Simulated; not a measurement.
Input

```yaml
crystal:
  lattice:
    - [-4.1666043558, 4.1215323319, 1.6848486526]
    - [4.1215323319, -4.1666043558, 1.6848486526]
    - [2.2810848136, 2.2810848136, -1.7673981468]
  atoms:
    - { symbol: Tl, position: [0.9986007139, 0.0013992861, 0.0] }
    - { symbol: Tl, position: [0.7513992861, 0.2486007139, 0.5] }
hamiltonian:
  xc: pbe
  pseudopotentials:
    kind: paw
    paw:
      Tl: "pseudopotentials/Tl.paw"
basis:
  ecutwfc: 420
  fft_grid_basis: typed
kpoints:
  mp_grid: { grid: [18, 18, 16], shift: [0, 0, 0] }
magnetization:
  spin_polarized: false
scf:
  occupations: { method: fermi_dirac, width: 0.1 }
```

Terminal output

```
Engine: dft, x86_64-unknown-linux-gnu
Pseudopotentials: kind: paw
Pseudopotential: Tl, paw, valence charge 13, recommended cutoff 420 eV (normal) 
Functional definition: PBE
  parameter kappa = 0.804
  parameter beta = 0.06672455060314922
  exchange = pbe_x(kappa = kappa, mu = beta*pi^2/3)
  correlation = pbe_c(beta = beta)
Crystal: 2 atoms, lattice volume = 63.047 Å³
Basis set: ecut = 420 eV, 1231 PW (Γ)
Bands: 17, of which v1, the nominal top of the filled ones, is band 13 counted from 1 (12 counted from 0)
Symmetry: 4 space group operations
Space group: C2/c (ITA 15), of the structure as read, at distance tolerance 4.0e-5 Å
k-points: 1379 of 5184
Non-local potential: Tl, projectors of the file, l = 0: 2, l = 1: 2, l = 2: 2, l = 3: 1
PAW form: soft (Blöchl's): semilocal exchange-correlation on the pseudo side does not see the compensation charge
PAW one-centre angular grid: Tl, 590 points (default); XC on 64 Gauss nodes
Initial density: superposition of atomic densities (neutral atoms: chi_scale 0, normalization atom), corrected by the library's trained network
Initial wavefunctions: pseudopotential atomic-orbital guess
Functional: x = pbe(κ = 0.804, μ = 0.2195149727645171), c = pbe(β = 0.06672455060314922)
SCF iter   1: F=—  HF=-22888.268566 eV  |F-HF|=—  |Δ(HF+E_count)|=         —  Δρ=7.54e-4  dr2=3.57e-4  ethr=1.77e-3  ⟨swp⟩=5.9  Hψ=113314  notcnv=0
SCF iter   2: F=—  HF=-22888.266770 eV  |F-HF|=—  |Δ(HF+E_count)|=   1.80e-3  Δρ=4.11e-4  dr2=9.27e-5  ethr=1.37e-6  ⟨swp⟩=2.1  Hψ=49486  notcnv=0
SCF iter   3: F=—  HF=-22888.266821 eV  |F-HF|=—  |Δ(HF+E_count)|=   5.10e-5  Δρ=1.78e-4  dr2=2.18e-5  ethr=3.56e-7  ⟨swp⟩=1.8  Hψ=24887  notcnv=0
SCF iter   4: F=—  HF=-22888.266833 eV  |F-HF|=—  |Δ(HF+E_count)|=   1.24e-5  Δρ=3.80e-5  dr2=1.06e-6  ethr=8.40e-8  ⟨swp⟩=2.0  Hψ=27748  notcnv=0
iter 5 did not close the SCF: its close was put off for the readings that it lacked (scf_convergence_deferred on its scf_iter line)
SCF iter   5: F=-22888.266834 eV  HF=-22888.266834 eV  |F-HF|=2.54e-9  |Δ(HF+E_count)|=   4.74e-7  Δρ=8.52e-6  dr2=7.91e-8  ethr=4.09e-9  ⟨swp⟩=2.0  Hψ=27816  notcnv=0
SCF iter   6: F=-22888.266834 eV  HF=-22888.266834 eV  |F-HF|=2.45e-9  |Δ(HF+E_count)|=   1.35e-8  Δρ=2.59e-6  dr2=7.54e-9  ethr=3.04e-10  ⟨swp⟩=1.0  Hψ=56823  notcnv=0
SCF 1 converged in 6 iterations: F = -22888.266834 eV  dr2 = 7.54e-9
SCF converged after 6 iterations
Free energy (F): -22888.266834 eV
Harris-Foulkes:  -22888.266834 eV  (|F-HF|=2.45e-9)
Internal energy: -22888.225263 eV  (E = F + TS)
E sigma→0 (E₀):  -22888.246048 eV
Entropy (-TS):   -0.041571 eV (-20.785 meV/atom)
Fermi energy:    9.103584 eV
--- Per-component energies (eV) ---
  E_band       = -16.403655
  E_kinetic    = 666.196118
  E_local      = -1867.057632  (includes V_loc(G=0)·N_el)
  E_nonlocal   = 634.243094
  E_hartree    = 689.471279
  E_xc         = -460.911426
  E_vxc        = -283.504470  (∫ρ·V_xc dr)
  E_paw        = -20328.132373  (= ΣΔE_a)
  E_vpaw       = -545.220763  (= ΣTr[D̂ρ^β])
  E_aug_tail   = 0.000067  (compensation charges beyond the density's cutoff)
  E_ewald      = -2222.034390
  E_smearing   = -0.041571  (= −TS)
  E_closure    = 0.000000  (closes the sum)
  Σ components = -22888.266834   (vs F -22888.266834, Δ=0.00e0)
```

Timing: the run behind this (2 atoms in its input) took 78 s on one thread (processor not recorded). The program was a development build.
